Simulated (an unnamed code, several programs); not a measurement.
RbAgBr2 as one 4-atom ordering (R-3m) on the rocksalt lattice, relaxed with r2SCAN in the unnamed code (plane waves, PAW): the symmetry is R-3m (No. 166, trigonal); a = 4.441 Å, c = 21.960 Å in the conventional setting, 31.26 Å³ an atom. Rb has 6 Br at 3.37 Å; Ag has 6 Br at 2.95 Å; Br has 3 Ag at 2.95 Å and 3 Rb at 3.37 Å. The cell was then scaled with its shape and fractional coordinates held, which makes it stiffer than a relaxed compression. No spin polarisation and no zero-point or thermal motion; the cell was built from a prototype and may be hypothetical.

```csv
V (Å³/atom),E (meV/atom)
29.386,10.65
30.324,2.54
31.262,0.00
33.137,8.07
```

Problem. Pass a cubic E = c₀ + c₁u + c₂u² + c₃u³, with u = V − 31.027 Å³, through these points.

Solution. c₀ = 0.16, c₁ = -1.335, c₂ = 2.787, c₃ = -0.1793 (meV and Å³).

Problem. Where is the minimum, and what bulk modulus follows?

Solution. dE/du = 0 at u = +0.245, so V₀ = 31.27 Å³. B = V₀ d²E/dV² = 31.27 × (2c₂ + 6c₃u) = 31.27 × 5.310 = 166 meV/Å³, and 1 meV/Å³ is 0.16022 GPa: 27 GPa. A third-order Birch-Murnaghan fit to all five points gives 31.28 Å³ and 26 GPa.

Problem. Predict the energy and the pressure at the withheld volume, 32.200 Å³.

Solution. With u = +1.173: E ≈ 2.14 meV and P = −dE/dV ≈ -0.72 GPa. The run gives 2.11 meV and, from its stress, -0.71 GPa.

Timing: 5 of the runs behind this (r2SCAN single point; inputs of 4 atoms) took 7.1 to 7.7 s of wall time each (median 7.5 s), on 2 threads of Arm Neoverse V1. Launch command: `dft run input.yaml --threads 2 --pin off --max-ram 2764MiB --backend cpu --events-out ev --progress --plain --runs-dir out`. The hosts were shared, so the times are rough. The unnamed code was a development build.
